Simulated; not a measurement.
Method: DFT PBE, scalar-relativistic, plane waves, PAW. Settings: cutoff 420 eV, Γ-centred meshes spaced at most about 0.3 Å⁻¹, and about 0.25 Å⁻¹ or finer for metals (2π included), Gaussian smearing. No spin polarisation.

All energies are static (0 K, no zero-point motion).

Task: Which of these relaxed structures of GaSe3 is the lowest in energy?
A.

```
CELL_PARAMETERS angstrom
5.52701 0.00000 0.00000
0.00000 5.52701 0.00000
0.00000 0.00000 5.52701
ATOMIC_POSITIONS crystal
Ga 0.00000 0.00000 0.00000
Ga 0.50000 0.50000 0.50000
Se 0.00000 0.50000 0.25000
Se 0.00000 0.50000 0.75000
Se 0.25000 0.00000 0.50000
Se 0.75000 0.00000 0.50000
Se 0.50000 0.75000 0.00000
Se 0.50000 0.25000 0.00000
```

B.

```
CELL_PARAMETERS angstrom
6.52143 0.00000 0.00000
-3.26072 5.64773 0.00000
0.00000 0.00000 5.71005
ATOMIC_POSITIONS crystal
Ga 0.33333 0.66667 0.25000
Ga 0.66667 0.33333 0.75000
Se 0.79546 0.59091 0.25000
Se 0.20454 0.79546 0.75000
Se 0.40909 0.20454 0.25000
Se 0.20454 0.40909 0.75000
Se 0.79546 0.20454 0.25000
Se 0.59091 0.79546 0.75000
```

Result: B. The other, A, lies 115 meV/atom higher. Forms: B P6_3/mmc; A Pm-3n. Counting Se atoms around Ga (those within 1.25 times the shortest such distance or 1.15 times the sum of covalent radii, 1.27 where that leaves under three; the shortest distance is added where it exceeds 1.18 times the sum of covalent radii): B has Ga 12 from 3.2 Å; A has Ga 12 from 3.1 Å. B holds Se–Se units of three or more atoms (shortest 2.52 Å); in A the shortest Se–Se distance is 2.76 Å, near bonding range too. Both come from invented guesses. The lowest form computed isn't among them: it has space group Im-3m (No. 229), 22.1 Å³/atom and lies 0.37 eV/atom below the best shown. Even the lowest of the cells shown lies +0.30 eV/atom against the elements.

Cells relaxed within their symmetry can be saddle points. Some structure types and database cells were kept out of the candidates from the start, so a known form may be missing.
